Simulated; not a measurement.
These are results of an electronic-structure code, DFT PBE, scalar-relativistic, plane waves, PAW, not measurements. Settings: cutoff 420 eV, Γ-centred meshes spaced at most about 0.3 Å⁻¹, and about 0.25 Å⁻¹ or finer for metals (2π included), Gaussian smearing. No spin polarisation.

All energies are static (0 K, no zero-point motion).

Compare these two cells of InSe₅, each relaxed at this level.

A.

Space group P4/mmm (No. 123). a = 4.183 Å, b = 4.183 Å, c = 9.621 Å, α = 90.00°, β = 90.00°, γ = 90.00°
```tsv
atom	site	symmetry	x	y	z
In	1c	4/mmm	0.5000	0.5000	0.0000
Se	2e	mmm.	0.0000	0.5000	0.5000
Se	2h	4mm	0.5000	0.5000	0.3146
Se	1a	4/mmm	0.0000	0.0000	0.0000
```

B.

Space group P6/mmm (No. 191). a = 7.174 Å, b = 7.174 Å, c = 3.651 Å, α = 90.00°, β = 90.00°, γ = 120.00°
```json
{"atom": "In", "site": "1a", "symmetry": "6/mmm", "x": "0.0000", "y": "0.0000", "z": "0.0000"}
{"atom": "Se", "site": "2c", "symmetry": "-6m2", "x": "0.3333", "y": "0.6667", "z": "0.0000"}
{"atom": "Se", "site": "3g", "symmetry": "mmm", "x": "0.5000", "y": "0.0000", "z": "0.5000"}
```

**Question.** Which is lower in energy, and by how much?

**Answer.** They are level within the accuracy (under 1 meV/atom apart). A has space group P4/mmm (No. 123), 28.1 Å³/atom and no gap on its mesh; B has space group P6/mmm (No. 191), 27.1 Å³/atom and no gap. Counting Se atoms around In (those within 1.25 times the shortest such distance or 1.15 times the sum of covalent radii, 1.27 where that leaves under three; the shortest distance is added where it exceeds 1.18 times the sum of covalent radii), A has In 6 and B has In 18 from 4.0 Å. Even the lower one lies +0.23 eV/atom against the reference forms of the elements (uncorrected), so neither is stable at this level. In A, In has 6 Se at 2.96–3.03 Å; Se on a site of symmetry mmm has 4 Se at 2.75 Å and 4 Se at 2.96 Å; Se on a site of symmetry 4mm has 4 Se at 2.75 Å and 1 In at 3.03 Å; 1 more site not described. In B, In has 2 In at 3.65 Å and 18 Se at 4.02–4.14 Å; around Se on a site of symmetry -6m2 lie 6 Se at 2.76 Å, 2 Se at 3.65 Å, 3 Se at 4.14 Å and 3 In at 4.14 Å; Se on a site of symmetry mmm is surrounded by 4 Se at 2.76 Å, 6 Se at 3.59–3.65 Å and 4 In at 4.02 Å. Both come from invented guesses. The lowest form computed isn't among them: it has space group P-62m (No. 189), 23.8 Å³/atom and lies 59 meV/atom below the best shown.

For metals, differences of a few meV/atom aren't resolved. In P4/mmm, P6/mmm an odd number of electrons in the primitive cell allows no gap without spin; a larger cell or a magnetic state could open one. Cells relaxed within their symmetry can be saddle points. Some candidate types were left out of the draw beforehand, so a known form may be missing.
